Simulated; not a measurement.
La vacancy in LaSi2Ir2

All numbers are calculated (PBEsol, no spin polarisation, no spin-orbit coupling; PAW set soft_2, 420 eV, k-mesh 3×3×3), not measured.

The relaxed host crystal (no gap at this level of theory):

```
La Ir Si
1.0
    -2.05021    2.05021    5.12471
     2.05021   -2.05021    5.12471
     2.05021    2.05021   -5.12471
La Ir Si
1 2 2
Cartesian
  0.0000 0.0000 0.0000
  0.0000 2.0502 2.5624
  2.0502 0.0000 2.5624
  0.0000 0.0000 3.8245
  0.0000 0.0000 6.4249
```

Supercell of 25 atoms, rows of the matrix [[1,-1,-1],[1,0,2],[-2,-1,-2]] times the cell vectors; La vacancy at (0.000, 0.000, 0.000) in fractions of the cell above. Atoms are relaxed at the host's cell, from a start shaken by 0.03 Å near the defect. The cell loses 1 of its 5 La, so this is a heavily defective crystal.

Nearest atoms to the empty La site: in the perfect crystal Si 3.18 Å, Si 3.18 Å, Si 3.18 Å, Si 3.18 Å, Si 3.18 Å, Si 3.18 Å, Si 3.18 Å, Si 3.18 Å; relaxed Si 3.15 Å, Si 3.15 Å, Si 3.15 Å, Si 3.15 Å, Si 3.16 Å, Si 3.16 Å, Si 3.16 Å, Si 3.16 Å.

| charge | gap of the cell on the mesh (eV) |
| --- | --- |
| 0 | 0.00 |

Formation energy of the neutral defect: 4.35 eV, taking atoms from and to the elements' standard states (no corrections for gases), so it belongs to those chemical potentials alone.

Caveats: small supercell, so energies and levels can be off by tenths of an eV; one random start near the defect, so other minima are possible.

Wall time of the runs, where recorded: PBEsol single point (25 atoms), 8.6 s; PBEsol cell relaxation (5 atoms), 32 s; PBEsol relaxation (24 atoms), 1.9 min. They ran on 8 threads of AMD EPYC 7R43 (Zen 3). Launch command: `dft run input.yaml --threads 8 --pin off --max-ram 14336MiB --backend cpu --events-out ev --progress --plain --runs-dir out`. Each time covers all that its run computed. The machines were shared with other jobs. The program was a development build.
